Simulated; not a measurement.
All numbers below come from an electronic-structure code, DFT PBE, scalar-relativistic, plane waves, PAW. All cells share a 420 eV cutoff and Γ-centred k meshes spaced about 0.3 Å⁻¹ or finer (0.25 for metals, 2π included). No spin polarisation.

Relaxed structures of GaSb3, with energies over the first row. Coordination counts Sb atoms around Ga (those within 1.25 times the shortest such distance or 1.15 times the sum of covalent radii, 1.27 where that leaves under three; the shortest distance is added where it exceeds 1.18 times the sum of covalent radii).

```
#   form                                 sites  V (Å³/atom)     coordination  ΔE (meV/atom)
1   P3m1  Ga 1b, 1c; Sb 1a, 1b, 1c, 1a, 1b, 1c         31.0             Ga 4              0
2   P3m1                  Ga 1b; Sb 1a, 1b, 1c         31.3             Ga 4             25
3  Im-3m                          Ga 2a; Sb 6b         27.5             Ga 6             89
4   Pmmm                      Ga 1g; Sb 2s, 1f         27.3  Ga 8 from 3.2 Å            110
5   Im-3                         Ga 8c; Sb 24g         30.8             Ga 6            137
```

A further structure, relaxed alike:

Space group Pmmm (No. 47). a = 3.032 Å, b = 3.195 Å, c = 11.210 Å, α = 90.00°, β = 90.00°, γ = 90.00°
```tsv
atom	site	symmetry	x	y	z
Ga	1a	mmm	0.0000	0.0000	0.0000
Sb	2r	mm2	0.0000	0.5000	0.2359
Sb	1c	mmm	0.0000	0.0000	0.5000
```

Question: Where does it fall in the ranking, and at what energy?

Answer: It is the highest, 169 meV/atom above row 1, with space group Pmmm (No. 47) and 27.1 Å³/atom. Counting Sb atoms around Ga, this cell has Ga 4 from 3.1 Å and row 1 has Ga 4. This cell and row 1 both hold Sb–Sb nets. Ga has 4 Ga at 3.03–3.20 Å and 4 Sb at 3.09 Å; Sb on a site of symmetry mm2 is surrounded by 6 Sb at 3.03–3.36 Å and 2 Ga at 3.09 Å; Sb on a site of symmetry mmm has 8 Sb at 3.03–3.36 Å.

For metals, differences of a few meV/atom aren't resolved. Spin–orbit coupling, which can matter for Sb, is left out. With atoms moved at random, row 3 ended within 5 meV/atom of its own energy, in a cell of lower symmetry. With atoms moved at random, row 1 and row 2 came back. Row 4, row 5 and the further cell had no clear such test and can be saddle points.

Wall-clock times, where recorded: PBE cell relaxation (6 runs, 4 to 16 atoms), 14 s to 3.3 min each on one thread; PBE phonon run, 24 min on 3 threads. They ran on Intel Xeon 6975P-C (Granite Rapids). Launch command of the longest: `dft run input.yaml --threads 3 --pin off --max-ram 7680MiB --backend cpu --events-out ev --progress --plain --runs-dir out`. Each time covers all that its run computed. The hosts were shared with other jobs. The program was a development build.
